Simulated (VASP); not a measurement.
# C3OH6 in VASP: notebook, part 2 of 2

VASP 6.6.1. Earlier steps stand in the parts before.

**4. Single point, PBEsol**

File INCAR:

```
ALGO = Normal
EDIFF = 1E-6
ENCUT = 400
GGA = PS
ISIF = 2
ISMEAR = 0
ISYM = 0
LASPH = T
LCHARG = F
LREAL = F
LWAVE = F
NBANDS = 23
NELM = 60
PREC = Accurate
SIGMA = 0.01
```

File KPOINTS:

```
k-points
0
Gamma
  1 1 1
```

File POSCAR:

```
H6C3O                                   
1.0
   14.7357819089      0.0000000000      0.0000000000
    0.0000000000     15.2357819089      0.0000000000
    0.0000000000      0.0000000000     15.7357819089
  C               O               H             
     3     1     6
Selective dynamics
Direct
     0.4932542829999988    0.4430135703999980    0.5451024154000024   F   F   F
     0.5252811783767233    0.4985238678584956    0.4696751405351109   T   T   T
     0.4850533606665612    0.5894220648381328    0.4702754903145103   T   T   T
     0.5262590614278678    0.6565918025601067    0.4532528421004972   T   T   T
     0.5197136958062734    0.3757640570987338    0.5410031287147937   T   T   T
     0.4186910626779892    0.4391108273289845    0.5466580382994126   T   T   T
     0.5159849120055587    0.4714283265174108    0.6057106980980117   T   T   T
     0.5995556512374510    0.5044974343340612    0.4662691730088051   T   T   T
     0.5026318578732494    0.4675719784195256    0.4097133657935995   T   T   T
     0.4112689210347137    0.5924187738328359    0.4881985787743499   T   T   T
```

Potentials or basis: VASP PAW PBE potentials, release 64 (C, O, H).

On the command line:

```
> cat potpaw_PBE.64/C/POTCAR potpaw_PBE.64/O/POTCAR potpaw_PBE.64/H/POTCAR > POTCAR
> mpirun -np 4 vasp_gam > vasp.out
```

OUTCAR:

```text
EDIFF = 1E-6
   ENCUT = 400
   GGA = PS
   ISIF = 2
   ISMEAR = 0
   ISYM = 0
   LASPH = T
   LREAL = F
   NELM = 60
   PREC = Accurate

 ion  position               nearest neighbor table
   1  0.493  0.443  0.545-   5 1.10   7 1.10   6 1.10   2 1.53
   2  0.525  0.499  0.470-   8 1.10   9 1.11   3 1.51   1 1.53
   3  0.485  0.589  0.470-  10 1.12   4 1.22   2 1.51
   4  0.526  0.657  0.453-   3 1.22
   5  0.520  0.376  0.541-   1 1.10
   6  0.419  0.439  0.547-   1 1.10
   7  0.516  0.471  0.606-   1 1.10
   8  0.600  0.504  0.466-   2 1.10
   9  0.503  0.468  0.410-   2 1.11
  10  0.411  0.592  0.488-   3 1.12

IMPORTANT INFORMATION: All symmetrisations will be switched off!
NOSYMM: (Re-)initialisation of all symmetry stuff for point group C_1.

----------------------------------------------------------------------------------------

                                     Primitive cell

  volume of cell :    3532.8586

  direct lattice vectors                    reciprocal lattice vectors
    14.735781909  0.000000000  0.000000000     0.067862025  0.000000000  0.000000000
     0.000000000 15.235781909  0.000000000     0.000000000  0.065634964  0.000000000
     0.000000000  0.000000000 15.735781909     0.000000000  0.000000000  0.063549432

  length of vectors
    14.735781909 15.235781909 15.735781909     0.067862025  0.065634964  0.063549432

  position of ions in fractional coordinates (direct lattice)
     0.493254283  0.443013570  0.545102415
     0.525281178  0.498523868  0.469675141
     0.485053361  0.589422065  0.470275490
     0.526259061  0.656591803  0.453252842
     0.519713696  0.375764057  0.541003129
     0.418691063  0.439110827  0.546658038
     0.515984912  0.471428327  0.605710698
     0.599555651  0.504497434  0.466269173
     0.502631858  0.467571978  0.409713366
     0.411268921  0.592418774  0.488198579

  ion indices of the primitive-cell ions
   primitive index   ion index
                 1           1
                 2           2
                 3           3
                 4           4
                 5           5
                 6           6
                 7           7
                 8           8
                 9           9
                10          10

----------------------------------------------------------------------------------------

 KPOINTS: k-points

Automatic generation of k-mesh.
 Grid dimensions read from file:
 generate k-points for:    1    1    1

 Generating k-lattice:

  Cartesian coordinates                     Fractional coordinates (reciprocal lattice)
     0.067862025  0.000000000  0.000000000     1.000000000  0.000000000  0.000000000
     0.000000000  0.065634964  0.000000000     0.000000000  1.000000000  0.000000000
     0.000000000  0.000000000  0.063549432     0.000000000  0.000000000  1.000000000

  Length of vectors
     0.067862025  0.065634964  0.063549432

  Shift w.r.t. Gamma in fractional coordinates (k-lattice)
     0.000000000  0.000000000  0.000000000

 Subroutine IBZKPT returns following result:
 ===========================================

 Found      1 irreducible k-points:

 Following reciprocal coordinates:
            Coordinates               Weight
  0.000000  0.000000  0.000000      1.000000
   k-points           NKPTS =      1   k-points in BZ     NKDIM =      1   number of bands    NBANDS=     24
   number of dos      NEDOS =    301   number of ions     NIONS =     10
   total plane-waves  NPLWV = ******
   dimension x,y,z NGX =    96 NGY =  100 NGZ =  108
   dimension x,y,z NGXF=   192 NGYF=  200 NGZF=  216
   ions per type =               3   1   6
   NGX,Y,Z   is equivalent  to a cutoff of  10.83, 10.91, 11.41 a.u.
   NGXF,Y,Z  is equivalent  to a cutoff of  21.66, 21.82, 22.82 a.u.
 SYSTEM =  unknown system
   PREC   = accura    normal or accurate (medium, high low for compatibility)
   ISTART =      0    job   : 0-new  1-cont  2-samecut
   ICHARG =      2    charge: 1-file 2-atom 10-const
   ISPIN  =      1    spin polarized calculation?
   LNONCOLLINEAR =      F non collinear calculations
   LSORBIT =      F    spin-orbit coupling
   LASPH  =      T    aspherical Exc in radial PAW
   ENCUT  =  400.0 eV  29.40 Ry    5.42 a.u.  24.03 24.85 25.66*2*pi/ulx,y,z
   NELM   =     60;   NELMIN=  2; NELMDL= -5     # of ELM steps
   EDIFF  = 0.1E-05   stopping-criterion for ELM
   LREAL  =      F    real-space projection
   EDIFFG = 0.1E-04   stopping-criterion for IOM
   NSW    =      0    number of steps for IOM
   IBRION =     -1    ionic relax: 0-MD 1-quasi-New 2-CG
   NFREE  =      0    steps in history (QN), initial steepest desc. (CG)
   ISIF   =      2    stress and relaxation
   ISYM   =      0    0-nonsym 1-usesym 2-fastsym
   POTIM  = 0.5000    time-step for ionic-motion
   TEBEG  =    0.0;   TEEND  =   0.0 temperature during run
   PSTRESS=    0.0 pullay stress
   NELECT =      24.0000    total number of electrons
   NUPDOWN=      -1.0000    fix difference up-down
   EMIN   =  10.00;   EMAX   =-10.00  energy-range for DOS
   EFERMI =   0.00;   METHOD = LEGACY
   ISMEAR =     0;   SIGMA  =   0.01  broadening in eV -4-tet -1-fermi 0-gaus
   EFERMI_NEDOS =   21; number of points for ismear=-14 and -15
   IALGO  =     38    algorithm
   IMIX   =      4    mixing-type and parameters
     AMIX     =   0.40;   BMIX     =  1.00
     AMIX_MAG =   1.60;   BMIX_MAG =  1.00
  volume/ion in A,a.u.               =     353.29      2384.09
  Fermi-wavevector in a.u.,A,eV,Ry     =   0.310053  0.585916  1.307970  0.096133
  Thomas-Fermi vector in A             =   1.187332
   LORBIT       =      0    0 simple, 1 ext, 2 COOP (PROOUT), +10 PAW based schemes
   GGA     = PS    functional components
   LHFCALC =     F    Hartree Fock is set to
   AEXX    =    0.0000 exact exchange contribution
   IVDW    =     0    specifies the selected vdW correction
   LEPSILON=     F    determine dielectric tensor
   LRPA    =     F    only Hartree local field effects (RPA)
 non-spin polarized calculation
 Gauss-broadening in eV      SIGMA  =   0.01
  energy-cutoff  :      400.00
  volume of cell :     3532.86
 maximum number of plane-waves:     32086
   NGX = 49   NGY = 49   NGZ = 51

 number of electron      23.9999999 magnetization

 Free energy of the ion-electron system (eV)
  ---------------------------------------------------
  ext. energy  EPLUGINS =         0.00000000
  ---------------------------------------------------
  free energy    TOTEN  =       -56.35049467 eV

  energy without entropy =      -56.35049467  energy(sigma->0) =      -56.35049467

 E-fermi :  -5.6457     XC(G=0):  -0.4018

 val. band max:       -5.7154172648   @ k =   0.0000   0.0000   0.0000
 cond. band min:      -2.0252151334   @ k =   0.0000   0.0000   0.0000
 fundamental gap:      3.6902021314
 Fermi energy:        -5.6457490150

 k-point     1 :       0.0000    0.0000    0.0000
  band No.  band energies     occupation
      1     -26.0410      2.00000
      2     -19.5395      2.00000
      3     -16.1837      2.00000
      4     -14.0311      2.00000
      5     -11.6489      2.00000
      6     -10.9098      2.00000
[... 16 lines left out ...]
     23       0.9805      0.00000
     24       1.0114      0.00000

------------------------ aborting loop because EDIFF is reached ----------------------------------------

  FORCE on cell =-STRESS in cart. coord.  units (eV):
  Direction    XX          YY          ZZ          XY          YZ          ZX
  --------------------------------------------------------------------------------------
  -------------------------------------------------------------------------------------
  Total       -1.2043597     -1.8534010     -1.3947396      0.0620591      0.2541606      0.1177779
  in kB       -0.5461860     -0.8405309     -0.6325246      0.0281442      0.1152637      0.0534132
  external PRESSURE =      -0.6730805 kB  Pullay stress =       0.0000000 kB

 VOLUME and BASIS-vectors are now :
 -----------------------------------------------------------------------------
  energy-cutoff  :      400.00
  volume of cell :     3532.86
      direct lattice vectors                 reciprocal lattice vectors
    14.735781909  0.000000000  0.000000000     0.067862025  0.000000000  0.000000000
     0.000000000 15.235781909  0.000000000     0.000000000  0.065634964  0.000000000
     0.000000000  0.000000000 15.735781909     0.000000000  0.000000000  0.063549432

 POSITION                                       TOTAL-FORCE (eV/Angst)
 -----------------------------------------------------------------------------------
      7.26849      6.74966      8.57761         0.064599      0.210525     -0.233678
      7.74043      7.59540      7.39071        -0.161010      0.104330      0.232412
      7.14764      8.98031      7.40015         0.283087      0.002067     -0.057542
      7.75484     10.00369      7.13229        -0.111635     -0.193033      0.053217
      7.65839      5.72506      8.51311         0.032880     -0.082090     -0.012686
      6.16974      6.69020      8.60209        -0.096376     -0.017767      0.022711
      7.60344      7.18258      9.53133         0.037361      0.023614      0.079114
      8.83492      7.68641      7.33711         0.103309     -0.000363     -0.003474
      7.40667      7.12382      6.44716        -0.041153     -0.043161     -0.090683
      6.06037      9.02596      7.68219        -0.111062     -0.004122      0.010610
 -----------------------------------------------------------------------------------
    total drift:                                0.000342      0.000180     -0.000504

  FREE ENERGIE OF THE ION-ELECTRON SYSTEM (eV)
  ---------------------------------------------------
  free  energy   TOTEN  =       -56.3504946683 eV

  energy  without entropy=      -56.3504946683  energy(sigma->0) =      -56.35049467
```

It took 57 s on 4 MPI ranks of Intel Xeon 6975P-C (Granite Rapids), shared host; peak memory 0.63 GiB.

What came out:

| Item | Value |
| --- | --- |
| Free energy | -56.3505 eV |
| Largest force | 0.321 eV/Å |
| Gap between the frontier levels | 3.69 eV |

Forces in eV/Å, atoms in the order of the input:
```
C    0.065  0.211 -0.234
C   -0.161  0.104  0.232
C    0.283  0.002 -0.058
O   -0.112 -0.193  0.053
H    0.033 -0.082 -0.013
H   -0.096 -0.018  0.023
H    0.037  0.024  0.079
H    0.103  0.000 -0.003
H   -0.041 -0.043 -0.091
H   -0.111 -0.004  0.011
```

Caveat: the cutoff is under 1.25 times the usual one of these potentials, so pressure, stress and relaxed cells hold a basis-set (Pulay) error; the standard files for N, O and F lose accuracy on very short bonds; the PAW data sets were made with another functional, which shifts forces and pressure a little. Expect the measured gap to be larger: semilocal functionals such as PBEsol lack the derivative discontinuity.

**5. Single point, PBE+D3**

INCAR, as its differences from that of step 4:

```diff
@@ -3,3 +3,3 @@
 ENCUT = 400
-GGA = PS
+GGA = PE
 ISIF = 2
@@ -7,2 +7,3 @@
 ISYM = 0
+IVDW = 11
 LASPH = T
```

KPOINTS is that of step 4.

POSCAR is that of step 4.

On the command line:

```
> cat potpaw_PBE.64/C/POTCAR potpaw_PBE.64/O/POTCAR potpaw_PBE.64/H/POTCAR > POTCAR
> mpirun -np 4 vasp_gam > vasp.out
```

It took 48 s on 4 MPI ranks of Intel Xeon 6975P-C (Granite Rapids), shared host; peak memory 0.62 GiB.

It converged, with:

```
Free energy                     : -55.6997 eV
Largest force                   : 0.036 eV/Å
Gap between the frontier levels : 3.74 eV
Dispersion energy per atom      : -0.007 eV
```

Forces in eV/Å, atoms in the order of the input:
```
C   -0.010  0.032 -0.015
C    0.012  0.002  0.005
C    0.018  0.027  0.003
O   -0.008  0.010  0.007
H    0.002  0.001 -0.003
H   -0.003 -0.021  0.026
H    0.010 -0.013  0.006
H    0.007 -0.023  0.006
H   -0.008 -0.012 -0.015
H   -0.019 -0.002 -0.021
```

Levels at points of the mesh, in eV from the valence-band top:
```tsv
k point	band 8	band 9	band 10	band 11	band 12	band 13	band 14	band 15	band 16	band 17
(0.00, 0.00, 0.00)	-4.03	-3.50	-3.20	-2.71	0.00	3.74	5.27	5.81	5.89	5.99
```

Caveat: the cutoff is under 1.25 times the usual one of these potentials, so pressure, stress and relaxed cells hold a basis-set (Pulay) error; the standard files for N, O and F lose accuracy on very short bonds.

**6. Summary**

| level | potentials or basis | gap on the mesh (eV) | largest force (eV/Å) |
| --- | --- | --- | --- |
| rev-vdW-DF2 | VASP PAW PBE potentials, release 64 (C, O, H) | 3.75 | 0.12 |
| LDA | VASP PAW LDA potentials, release 64 (C, O, H) | 3.62 | 0.79 |
| PBEsol | VASP PAW PBE potentials, release 64 (C, O, H) | 3.69 | 0.32 |
| PBE+D3 | VASP PAW PBE potentials, release 64 (C, O, H) | 3.74 | 0.04 |

Alike in all rows: task single point; no spin polarisation; cell as given; k mesh 1 × 1 × 1; cutoff (eV) 400; smearing gaussian 0.01 eV.

Caveats: the cutoff is under 1.25 times the usual one of these potentials, so pressure, stress and relaxed cells hold a basis-set (Pulay) error; the standard files for N, O and F lose accuracy on very short bonds; the PAW data sets were made with another functional, which shifts forces and pressure a little (some runs).

Total energies depend on the potentials used, so only differences within one code and one set of settings carry meaning.
